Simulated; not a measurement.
This ZnF2 structure is the end of a relaxation. The cell was found from a structure generator's guess, not taken from experiment.

Method: DFT PBE, scalar-relativistic, plane waves, PAW. Cutoff 420 eV, Γ-centred mesh, Gaussian smearing, no spin polarisation.

```cif
data_structure
_symmetry_space_group_name_H-M 'P 1'
_symmetry_Int_Tables_number 1
_cell_length_a 5.7842
_cell_length_b 5.7842
_cell_length_c 5.7842
_cell_angle_alpha 139.313
_cell_angle_beta 139.313
_cell_angle_gamma 58.897
_cell_volume 81.47
loop_
_atom_site_label
_atom_site_type_symbol
_atom_site_fract_x
_atom_site_fract_y
_atom_site_fract_z
_atom_site_occupancy
Zn1 Zn 0.00000 0.00000 0.00000 1
Zn2 Zn 0.75000 0.25000 0.50000 1
F1 F 0.79249 0.79249 0.00000 1
F2 F 0.95751 0.45751 0.50000 1
F3 F 0.54249 0.04249 0.50000 1
F4 F 0.20751 0.20751 0.00000 1
```

Energies over the elements count from the elements' standard structures at the same level (F₂ as a molecule), with no fitted energy shifts.

**Question.** Find its symmetry and describe it.

**Answer.** I4_1/amd (No. 141), the anatase type. Conventional cell: a = 4.022 Å, c = 10.074 Å. Zn has 6 F at 2.06–2.09 Å; around F lie 3 Zn at 2.06–2.09 Å.

**Question.** What is its formation energy per atom?

**Answer.** −2.271 eV/atom. A negative formation energy is needed for stability but isn't enough: competing phases decide.

**Question.** Is it a metal?

**Answer.** No, the gap on the 8×8×8 mesh is 3.66 eV.

**Question.** From what recipe could a structure generator have reached it?

**Answer.** One such recipe: 3-, 6-connected net, the two elements on its two kinds of vertex (I4_1/amd, No. 141). Other recipes can lead to the same cell.

The last run used an 8×8×8 mesh for its 6-atom cell and Gaussian smearing of 0.02 eV. Kohn–Sham gaps at this level usually fall short of measured ones. A later test with randomly moved atoms came back to the same energy, though modes that don't fit the test's cell weren't probed.

Wall time of the runs with 6 atoms in the input, where recorded: PBE single point, 4.6 s; PBE cell relaxation (2 runs), 51 to 76 s each. They ran on one thread of Arm Neoverse V2. Launch command: `dft run input.yaml --threads 1 --pin off --max-ram 2560MiB --backend cpu --events-out ev --progress --plain --runs-dir out`. Each time covers all that its run computed. The hosts were shared with other jobs. The program was a development build.
